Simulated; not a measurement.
The elements of this relaxed trial crystal are hidden behind letters.

```
lattice vectors (Å)
   3.6706    0.0000    0.0000
   0.0000    3.6706    0.0000
   0.0000    0.0000   11.4184
fractional positions
X 0.0000 0.5000 0.1121
X 0.0000 0.5000 0.6121
X 0.5000 0.0000 0.3879
X 0.5000 0.0000 0.8879
Z 0.0000 0.0000 0.0000
Z 0.5000 0.5000 0.5000
```

Theory: DFT PBE, scalar-relativistic, plane waves, PAW, and for the lanthanide a 4f-in-core norm-conserving potential. Settings of the last relaxation (6-atom cell): 690 eV, 10×10×4 k points, Gaussian smearing of 0.10 eV, no spin polarisation.

| Quantity | Value |
| --- | --- |
| Space group | P4_2/nmc (No. 137) |
| Conventional cell | a = 3.671 Å, c = 11.418 Å |
| Volume per atom | 25.64 Å³ |
| Density | 7.16 g/cm³ |
| Formation energy | −0.87 eV/atom |
| Gap on the 10×10×4 mesh of the 6-atom cell | 0 eV (a metal) |

Energies are uncorrected and count from the elements' standard states at the same level.

Question: X is a lanthanide and Z is a p-block element of period 2. Which elements are they?

Answer: X = Tb, Z = N, so the formula is Tb2N. Density times volume gives a mean mass of 7.16 × 25.64/1.6605 = 110.6 u per atom, and this set has 110.6 u. Among the elements that the hints allow, noble gases aside, only these give it. Tb has 2 N at 2.24 Å, 8 Tb at 3.65–3.67 Å and 4 Tb at 4.08 Å; N is surrounded by 4 Tb at 2.24 Å.

A structure relaxed within its symmetry needn't be a true minimum. Another cell of Tb2N relaxed alike, in P-3m1, lies 124 meV/atom lower, so this cell isn't the stable form at this level.

The lanthanide is trivalent by construction, without f bands, f moments or other valences. The reference runs of the other elements, and any phases without the lanthanide, used 420 eV, which shifts energies against them by under 10 meV/atom. The lanthanide's reference is the lowest of its hcp, dhcp and fcc cells.

Wall time of the runs, where recorded: PBE single point (6 atoms), 23 s; PBE cell relaxation (3 runs, 3 to 6 atoms), 2.4 to 6.6 min each. They ran on one thread of Intel Xeon at 2.5 GHz (Skylake/Cascade Lake). Launch command: `dft run input.yaml --threads 1 --pin off --max-ram 2560MiB --backend cpu --events-out ev --progress --plain --runs-dir out`. The times give a sense of scale, and aren't a controlled comparison. The hosts were shared with other jobs. The program was a development build.
